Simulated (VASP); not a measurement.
Write the native input for VASP 6.6.1 that does the following.

| Property | Result |
| --- | --- |
| Task | single point |
| Functional | PBEsol |
| Potentials or basis | VASP PAW PBE potentials, release 64 (La, H) |
| Cutoff | 520 eV |
| k mesh | 10 × 10 × 10 |
| Occupations | gaussian, width 0.05 eV |
| Spin | no spin polarisation |
| Dipole correction | no |
| Further INCAR settings | ALGO = Fast; EDIFF = 1e-07; NBANDS = 14 |

The structure of LaH2 lies in POSCAR:

```
LaH2
1.0
   -1.9781620485      1.9781620485      2.7968257767
    1.9781620485     -1.9781620485      2.7968257767
    1.9781620485      1.9781620485     -2.7968257767
La H
1 2
Direct
    0.0000000000      0.0000000000      0.0000000000
    0.7500000000      0.2500000000      0.5000000000
    0.2500000000      0.7500000000      0.5000000000
```

The cell comes from a database or a generator and needn't be the stable form of this composition.

One way to write it, as run:

INCAR

```
SYSTEM = LaH2
PREC     = Accurate       ! precision mode
ENCUT    = 520            ! plane-wave cutoff, eV
EDIFF    = 1E-7           ! SCF threshold, eV
ISMEAR   = 0              ! smearing method
SIGMA    = 0.05           ! smearing width, eV
LREAL    = .FALSE.        ! projectors in reciprocal space
LASPH    = .TRUE.         ! aspherical terms in the spheres
NELM     = 100            ! most SCF steps
ALGO     = Fast           ! electronic algorithm
ISIF     = 2              ! what is computed and relaxed
LWAVE    = .FALSE.        ! write WAVECAR
LCHARG   = .FALSE.        ! write CHGCAR
GGA      = PS             ! functional
NBANDS   = 14             ! bands
```

KPOINTS

```
Automatic mesh
0
G
  10 10 10
  0 0 0
```

Potentials or basis: VASP PAW PBE potentials, release 64 (La, H).

The run is started by

```sh
$ cat potpaw_PBE.64/La/POTCAR potpaw_PBE.64/H/POTCAR > POTCAR
$ mpirun -np 1 vasp_std > vasp.out
```

It gave:

```yaml
Pressure: -0.1 GPa
Band_gap_on_the_k_mesh: none (metal or under the smearing width)
```

Caveat: the PAW data sets were made with another functional, which shifts forces and pressure a little.

Wall time 2.5 min on 1 thread of Intel(R) Xeon(R) Platinum 8488C (Sapphire Rapids), on a shared host, peak memory 0.23 GiB.
